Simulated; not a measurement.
The calculation used DFT PBE, scalar-relativistic, plane waves, PAW. Settings: cutoff 420 eV, Γ-centred meshes spaced at most about 0.3 Å⁻¹, and about 0.25 Å⁻¹ or finer for metals (2π included), Gaussian smearing. No spin polarisation in the final relaxations.

These are static total energies at zero pressure. All come from trial cells, and lower structures may exist.

Task: Which of these relaxed structures of Ga4As3N is the lowest in energy?
A.

```
CELL_PARAMETERS angstrom
3.65279 0.00000 0.00000
0.00000 3.65279 0.00000
0.00000 0.00000 10.85853
ATOMIC_POSITIONS crystal
Ga 0.00000 0.00000 0.50000
Ga 0.50000 0.50000 0.32073
Ga 0.00000 0.00000 0.00000
Ga 0.50000 0.50000 0.67927
As 0.00000 0.00000 0.73324
As 0.00000 0.00000 0.26676
As 0.50000 0.50000 0.00000
N 0.50000 0.50000 0.50000
```

B.

```
CELL_PARAMETERS angstrom
-2.51059 2.51059 5.59282
2.51059 -2.51059 5.59282
2.51059 2.51059 -5.59282
ATOMIC_POSITIONS crystal
Ga 0.50000 0.00000 0.50000
Ga 0.00000 0.50000 0.50000
Ga 0.32395 0.32395 0.00000
Ga 0.67605 0.67605 0.00000
As 0.75000 0.25000 0.50000
As 0.25000 0.75000 0.50000
As 0.00000 0.00000 0.00000
N 0.50000 0.50000 0.00000
```

C.

```
CELL_PARAMETERS angstrom
3.86539 0.00000 0.00000
0.00000 3.86539 0.00000
0.00000 0.00000 10.80934
ATOMIC_POSITIONS crystal
Ga 0.50000 0.00000 0.58731
Ga 0.00000 0.50000 0.86170
Ga 0.50000 0.00000 0.13830
Ga 0.00000 0.50000 0.41269
As 0.00000 0.00000 0.72497
As 0.50000 0.50000 0.00000
As 0.00000 0.00000 0.27503
N 0.50000 0.50000 0.50000
```

Result: C. It has As and N ordered on zinc blende sites, space group P-4m2 (No. 115); the next, B, with As and N ordered on rock salt sites, space group I4/mmm (No. 139), lies 300 meV/atom higher. Counting As or N atoms around Ga (for each partner element, those within 1.25 times its shortest distance or 1.15 times the sum of covalent radii, where it is the nearest in units of that sum or under 1.3; a slash parts the counts of unlike sites), the lowest has Ga 4 and the next has Ga 4/5.

Cells relaxed within their symmetry can be saddle points. Some candidate types were left out of the draw beforehand, so a known form may be missing.

Run times: 3 of the runs behind this (PBE cell relaxation; inputs of 8 atoms) took 6.4 to 7.3 min of wall time each, on one thread of AMD EPYC (Zen 3). Launch command: `dft run input.yaml --threads 1 --pin off --max-ram 2560MiB --backend cpu --events-out ev --progress --plain --runs-dir out`. The hosts were shared, and the program was a development build.
